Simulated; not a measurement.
## YbI₂: relaxation of cell and atoms

These are results of an electronic-structure code, DFT, PBE, PAW with the program's default frozen-core files, scalar-relativistic, not measurements.

Command: `dft run input.yaml --threads 1 --pin off --max-ram 3072MiB --backend cpu --events-out ev --progress --plain --runs-dir out` The run took about 120 s on 1 thread of a shared machine.

```yaml
crystal:
  lattice:
    - [4.1649823397, 0.0, 0.0]
    - [-2.0824911699, 3.6069805125, 0.0]
    - [0.0, 0.0, 6.6639717436]
  atoms:
    - { symbol: Yb, position: [0.0, 0.0, 0.0] }
    - { symbol: I, position: [0.3333333333, 0.6666666667, 0.25] }
    - { symbol: I, position: [0.6666666667, 0.3333333333, 0.75] }
kpoints:
  mp_grid: { grid: [9, 9, 5] }
scf:
  occupations: { method: fermi_dirac, width: 0.05 }
hamiltonian:
  xc: pbe
  pseudopotentials: { kind: paw }
output:
  forces: true
  stress: true
relax:
  f_tol: 0.005
  max_steps: 80
  cell: {}
```

Semilocal functionals without a Hubbard term describe localised f shells poorly; where the shell is localised, the real material differs.

No spin–orbit coupling, which matters for the heavy atoms here.

The cell is built from the CdI2 type as a first guess.

The cutoff is 420 eV; energies and pressures of the walk include the program's estimate of the Pulay term.

Each frame lists the cell vectors (Å), then Cartesian positions (Å) and forces (eV/Å). Free energies count from the first step, -28824.8202 eV.

The walk took 13 evaluations in all; steps that aren't listed are left out.

Step 1: E = 0.0 meV, P = 8.48 GPa

```
cell 4.1650 0.0000 0.0000 -2.0825 3.6070 0.0000 0.0000 0.0000 6.6640
Yb    0.0000    0.0000    0.0000     0.000   0.000   0.000
I     0.0000    2.4047    1.6660     0.000   0.000   1.239
I     2.0825    1.2023    4.9980     0.000   0.000  -1.239
```

Step 2: E = -438.1 meV, P = 0.20 GPa

```
cell 4.3706 0.0000 0.0000 -2.1853 3.7851 0.0000 0.0000 0.0000 6.9707
Yb    0.0000    0.0000    0.0000     0.000   0.000   0.000
I     0.0000    2.5234    1.9262     0.000   0.000  -0.546
I     2.1853    1.2617    5.0446     0.000   0.000   0.546
```

Step 3: E = -537.8 meV, P = 0.23 GPa

```
cell 4.4870 0.0000 0.0000 -2.2435 3.8859 0.0000 0.0000 0.0000 7.0062
Yb    0.0000    0.0000    0.0000     0.000   0.000   0.000
I     0.0000    2.5906    1.7954     0.000   0.000  -0.114
I     2.2435    1.2953    5.2108     0.000   0.000   0.114
```

Step 4: E = -552.2 meV, P = 0.08 GPa

```
cell 4.5142 0.0000 0.0000 -2.2571 3.9094 0.0000 0.0000 0.0000 7.1509
Yb    0.0000    0.0000    0.0000     0.000   0.000   0.000
I     0.0000    2.6063    1.7746     0.000   0.000  -0.040
I     2.2571    1.3031    5.3763     0.000   0.000   0.040
```

Step 5:

```
cell 4.5183 0.0000 0.0000 -2.2592 3.9130 0.0000 0.0000 0.0000 7.3346
Yb    0.0000    0.0000    0.0000
I     0.0000    2.6087    1.7704
I     2.2592    1.3043    5.5642
```

Step 6: E = -559.8 meV, P = -0.03 GPa

```
cell 4.5034 0.0000 0.0000 -2.2517 3.9001 0.0000 0.0000 0.0000 7.4924
Yb    0.0000    0.0000    0.0000     0.000   0.000   0.000
I     0.0000    2.6000    1.7771     0.000   0.000   0.008
I     2.2517    1.3000    5.7153     0.000   0.000  -0.008
```

Step 7: E = -560.0 meV, P = 0.00 GPa

```
cell 4.4997 0.0000 0.0000 -2.2498 3.8968 0.0000 0.0000 0.0000 7.4704
Yb    0.0000    0.0000    0.0000     0.000   0.000   0.000
I     0.0000    2.5979    1.7791     0.000   0.000   0.005
I     2.2498    1.2989    5.6913     0.000   0.000  -0.005
```

Step 8: E = -570.9 meV, P = 0.13 GPa (the cell of the step before, solved again on a basis chosen afresh, hence the jump)

```
cell 4.4997 0.0000 0.0000 -2.2498 3.8968 0.0000 0.0000 0.0000 7.4704
Yb    0.0000    0.0000    0.0000     0.000   0.000   0.000
I     0.0000    2.5979    1.7791     0.000   0.000   0.006
I     2.2498    1.2989    5.6913     0.000   0.000  -0.006
```

Step 9: E = -572.1 meV, P = -0.07 GPa

```
cell 4.5083 0.0000 0.0000 -2.2542 3.9043 0.0000 0.0000 0.0000 7.5906
Yb    0.0000    0.0000    0.0000     0.000   0.000   0.000
I     0.0000    2.6029    1.7882     0.000   0.000  -0.034
I     2.2542    1.3014    5.8024     0.000   0.000   0.034
```

Step 10: E = -573.0 meV, P = -0.03 GPa

```
cell 4.5070 0.0000 0.0000 -2.2535 3.9031 0.0000 0.0000 0.0000 7.7165
Yb    0.0000    0.0000    0.0000     0.000   0.000   0.000
I     0.0000    2.6021    1.7838     0.000   0.000  -0.010
I     2.2535    1.3010    5.9327     0.000   0.000   0.010
```

Step 11: E = -573.1 meV, P = 0.01 GPa

```
cell 4.5017 0.0000 0.0000 -2.2509 3.8986 0.0000 0.0000 0.0000 7.8327
Yb    0.0000    0.0000    0.0000     0.000   0.000   0.000
I     0.0000    2.5991    1.7837     0.000   0.000   0.003
I     2.2509    1.2995    6.0490     0.000   0.000  -0.003
```

Question: Give the energy and forces of step 5.

Answer: E = -558.5 meV, P = -0.02 GPa
```
Yb    0.0000    0.0000    0.0000     0.000   0.000   0.000
I     0.0000    2.6087    1.7704     0.000   0.000  -0.005
I     2.2592    1.3043    5.5642     0.000   0.000   0.005
```

Question: How does the relaxation end?

Answer: It converges, with a = 4.501 Å, b = 4.501 Å, c = 7.872 Å, α = 90.00°, β = 90.00°, γ = 120.00° (conventional cell, space group P-3m1). The last solve (on a basis chosen afresh for the final cell, so its energy is not quite comparable) gives E = -574.4 meV, P = 0.01 GPa:
```
cell 4.5008 0.0000 0.0000 -2.2504 3.8978 0.0000 0.0000 0.0000 7.8721
Yb    0.0000    0.0000    0.0000     0.000   0.000   0.000
I     0.0000    2.5986    1.7848     0.000   0.000   0.001
I     2.2504    1.2993    6.0873     0.000   0.000  -0.001
```
